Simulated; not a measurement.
The system is RbSnAu.

```
Rb Sn Au
1.0
     4.31466    0.00000    0.00000
     0.00000    4.31466    0.00000
     0.00000    0.00000    4.50577
Rb Sn Au
1 1 1
Direct
  0.00000 0.00000 0.00000
  0.50000 0.50000 0.50000
  0.50000 0.50000 0.00000
```

The cell was built by a generator and needn't be a form met in nature.

```yaml
Program: an electronic-structure code
Task: single point
Functional: PBE
Potentials_or_basis: all-electron LAPW, scalar-relativistic
Cutoff: 437 eV (chosen from the basis error)
Basis_error_allowed: 0.001 eV/atom
k_mesh: 6 × 6 × 6
Occupations: fermi-dirac, width 0.05 eV
Spin: no spin polarisation
```

On this cell: pressure 28.1 GPa; largest force under 0.003 eV/Å; band gap on the k mesh none (metal or under the smearing width).

The same run follows on a disturbed copy (atoms moved at random, drawn with an rms of 0.05 Å):

```xyz
3
Lattice="4.3147 0.0000 0.0000 0.0000 4.3147 0.0000 0.0000 0.0000 4.5058" Properties=species:S:1:pos:R:3 pbc="T T T"
Rb    0.0179   -0.0037    0.0483
Sn    2.1900    2.1711    2.2491
Au    2.1717    2.1568   -0.0216
```

Task: What changes?

Result: The energy (extrapolated to zero smearing) moves by +3.1 meV/atom; pressure 28.2 GPa; largest force 1.085 eV/Å; band gap on the k mesh none (metal or under the smearing width).

Forces on the atoms (eV/Å):
```
Rb   0.001  0.034 -0.014
Sn   0.063  0.043 -1.066
Au  -0.064 -0.077  1.080
```

Stress tensor (GPa, compression positive):
```
10.55  0.00 -0.05
 0.00 10.54 -0.04
-0.05 -0.04 63.39
```

Caveats: the pressure on the cell as given is tens of GPa (some runs).

Of two timed runs behind this (PBE single point; inputs of 3 atoms), the shorter took 41 s of wall time and the longer 3.6 min, on 2 threads of Arm Neoverse V2. Launch command: `dft run input.yaml --threads 2 --pin off --max-ram 6144MiB --backend cpu --events-out ev --progress --plain --runs-dir out`. The hosts were shared with other jobs. The program was a development build.
